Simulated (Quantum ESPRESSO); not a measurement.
# TiSe in Quantum ESPRESSO: the effect of functional

Crystal: TiSe.

```xyz
4
Lattice="4.3840 0.0000 0.0000 -2.1920 3.7967 0.0000 0.0000 0.0000 7.1800" Properties=species:S:1:pos:R:3 pbc="T T T"
Ti    2.1920    1.2656    0.0000
Ti    0.0000    2.5311    3.5900
Se    2.1920    1.2656    4.4890
Se    0.0000    2.5311    0.8989
```

The cell comes from a database or a generator and needn't be the stable form of this composition.

Alike in all runs:

```yaml
Program: Quantum ESPRESSO 7.5
Task: single point
Potentials_or_basis: SPMS 1.0 PBE
Cutoff: 952 eV
Density_cutoff: 3810 eV
k_mesh: 5 × 5 × 3
Occupations: gaussian, width 0.05 eV
Spin: collinear spin, antiferromagnetic start
Starting_moments: "[2.0, -2.0, 0.0, 0.0] μB"
Hubbard_terms: Ti d U = 6 eV
```

Q: One run gave: gap on the mesh 2.45 eV; pressure 0.4 GPa. Which functional did it use?
A. revPBE
B. PBE
C. PBEsol
D. PW91
E. RPBE

A: C.

```csv
functional,gap on the mesh (eV),pressure (GPa)
LDA,2.27,-1.7
PBEsol,2.45,0.4
PBE,2.66,2.5
revPBE,2.82,3.9
RPBE,2.87,4.4
PW91,2.66,2.3
```

Caveats: an odd mesh through Γ misses points on the zone boundary, where band edges often lie; the potentials were made for another functional, which shifts forces and pressure (some runs).

Wall time of the runs with 4 atoms in the input: RPBE+U single point, 3 min; PW91+U single point, 3.1 min; PBEsol+U single point, 3.1 min; PBE+U single point, 3.1 min; revPBE+U single point, 3.2 min; LDA+U single point, 3.3 min. They ran on 2 MPI ranks of Arm Neoverse N1. Each time covers all that its run computed. The hosts were shared with other jobs.
